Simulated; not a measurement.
All numbers below come from DFT PBE, scalar-relativistic, plane waves, PAW. Settings: cutoff 420 eV, Γ-centred meshes spaced at most about 0.3 Å⁻¹, and about 0.25 Å⁻¹ or finer for metals (2π included), Gaussian smearing. Spin is collinear.

Temperature and zero-point effects are left out.

Compare these two cells of VTe₈Mo₃, each relaxed at this level.

A. (parallel moments up to 0.5 μB, small opposite ones on other atoms)

```
V Te Mo
1.0
     7.08042    0.00000    0.00000
    -3.54021    6.13182    0.00000
     0.00000    0.00000    7.94126
V Te Mo
1 8 3
Cartesian
  0.0000 0.0000 0.0000
  5.3429 1.0032 6.1285
  3.5402 4.1255 6.1285
  1.7375 1.0032 6.1285
  0.0000 4.0879 6.1105
  3.5402 2.0439 1.8308
  1.8027 5.1287 1.8128
  0.0000 2.0063 1.8128
  -1.8027 5.1287 1.8128
  3.5402 0.0000 0.0000
  1.7701 3.0659 0.0000
  -1.7701 3.0659 0.0000
```

B. (parallel moments up to 0.8 μB)

```
V Te Mo
1.0
     3.53258    0.00000    0.00000
    -1.76629    3.05930    0.00000
     0.00000    0.00000   31.04110
V Te Mo
1 8 3
Direct
  0.00000 0.00000 0.50000
  0.66667 0.33333 0.19186
  0.66667 0.33333 0.44332
  0.66667 0.33333 0.68904
  0.66667 0.33333 0.94045
  0.33333 0.66667 0.05955
  0.33333 0.66667 0.31096
  0.33333 0.66667 0.55668
  0.33333 0.66667 0.80814
  0.00000 0.00000 0.00000
  0.00000 0.00000 0.25141
  0.00000 0.00000 0.74858
```

Question: Which arrangement of the elements on these sites is preferred, and by what margin?

Answer: They are level within the accuracy (6 meV/atom apart, with A the lower in these runs). The two share one framework of sites and differ in which element sits where. A has space group P-3m1 (No. 164), 28.7 Å³/atom and no gap on its mesh; B has space group P-3m1 (No. 164), 28.0 Å³/atom and no gap. Counting Te atoms around Mo and V (those within 1.25 times the shortest such distance or 1.15 times the sum of covalent radii), A and B both have V 6, Mo 6. In A, around V lie 6 Te at 2.70 Å; Te on a site of symmetry m has 1 V at 2.70 Å and 2 Mo at 2.75 Å; around Mo lie 6 Te at 2.74–2.75 Å; 1 more site not described. In B, V has 6 Te at 2.69 Å; Te on its first site is surrounded by 3 Mo at 2.75 Å; Mo on a site of symmetry -3m is surrounded by 6 Te at 2.75 Å; 4 more sites not described. Both come from invented guesses. The lowest form computed isn't among them: it has space group P-6m2 (No. 187), 31.9 Å³/atom and lies 122 meV/atom below the best shown.

For metals, differences of a few meV/atom aren't resolved. No dispersion correction is applied, so the spacing and binding between layers, chains or molecules are poorly described (P-3m1 at 28.7 Å³/atom, P-3m1 at 28.0 Å³/atom), and this can change margins and order among such cells. Spin–orbit coupling, which can matter for Te, is left out. Another magnetic order may lie lower. Cells relaxed within their symmetry can be saddle points.
